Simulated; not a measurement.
# Computed properties of Al₄Sb₃N (ordering on zincblende)

All numbers come from an electronic-structure code. Simulation only: non-magnetic, and no claim that this is the phase found in nature.

Structure: an ordered 8-atom cell of Al₄Sb₃N on the zincblende lattice (Pmm2), at its r2SCAN minimum. N is surrounded by 4 Al at 1.90–2.19 Å; Al is surrounded by 2 N at 2.19 Å and 2 Sb at 2.67 Å; Sb is surrounded by 4 Al at 2.59–2.67 Å; Al is surrounded by 1 N at 1.90 Å and 3 Sb at 2.63–2.77 Å; Sb is surrounded by 4 Al at 2.62–2.77 Å; Al is surrounded by 4 Sb at 2.59–2.62 Å.

Space group Pmm2 (No. 25). a = 4.021 Å, b = 8.297 Å, c = 5.548 Å, α = 90.00°, β = 90.00°, γ = 90.00°

| atom | site | symmetry | x | y | z |
| --- | --- | --- | --- | --- | --- |
| N | 1a | mm2 | 0.0000 | 0.0000 | 0.0106 |
| Al | 1c | mm2 | 0.5000 | 0.0000 | 0.8545 |
| Sb | 2h | m.. | 0.5000 | 0.7798 | 0.5047 |
| Al | 2g | m.. | 0.0000 | 0.8092 | 0.2017 |
| Sb | 1b | mm2 | 0.0000 | 0.5000 | 0.0124 |
| Al | 1d | mm2 | 0.5000 | 0.5000 | 0.7097 |

Relaxed lattice by functional, symmetry kept:
```tsv
functional	k mesh	a (Å)	b (Å)	c (Å)	volume (Å³/atom)
PBE	6×4×4	4.034	8.360	5.586	23.55
r2SCAN	6×4×4	4.021	8.297	5.548	23.14
```

On this one geometry the levels give:
```tsv
level	k mesh	gap (eV)	kind	edges	least direct gap (eV)	rough cost
PBE	6×4×6	none (overlap 0.37)	–	–	–	70 core-seconds
PBE+SOC	6×4×6	none (overlap 0.39)	–	–	–	5 core-minutes
r2SCAN	6×4×6	none (overlap 0.27)	–	–	–	80 core-seconds
HSE06	4×2×4	none (overlap 0.25)	–	–	–	8 core-minutes
```
All runs use a smearing of 0.02 eV.
Wave cutoffs: 420 eV, 500 eV (r2SCAN).
Points off the special ones are mesh points or PBE's searched band edges, reused at the other levels.
Costs come from shared machines and give only the order; PBE's includes the band path. The runs had 4 threads of Arm Neoverse V2, on a shared host.

HSE06 gives no gap: the lowest nominally empty band dips 0.25 eV below the top of the last filled one (its bottom at Γ–X (0.30 of the way from Γ), the top at Y–T (0.50 of the way from Y)), so the cell is a metal or semimetal at this level. (A hybrid can keep a metallic filling that it started from; no other start was tried.) With PBE+SOC the bands overlap by 0.39 eV (counted from 1, band 62 peaks at Y–T (0.60 of the way from Y) and band 63 bottoms out at Γ–X (0.30 of the way from Γ)): no gap.

No level opens a gap.

Only the levels marked +SOC include spin-orbit coupling.

The meshes of the hybrids are coarse, so their gaps aren't converged to the digits shown.
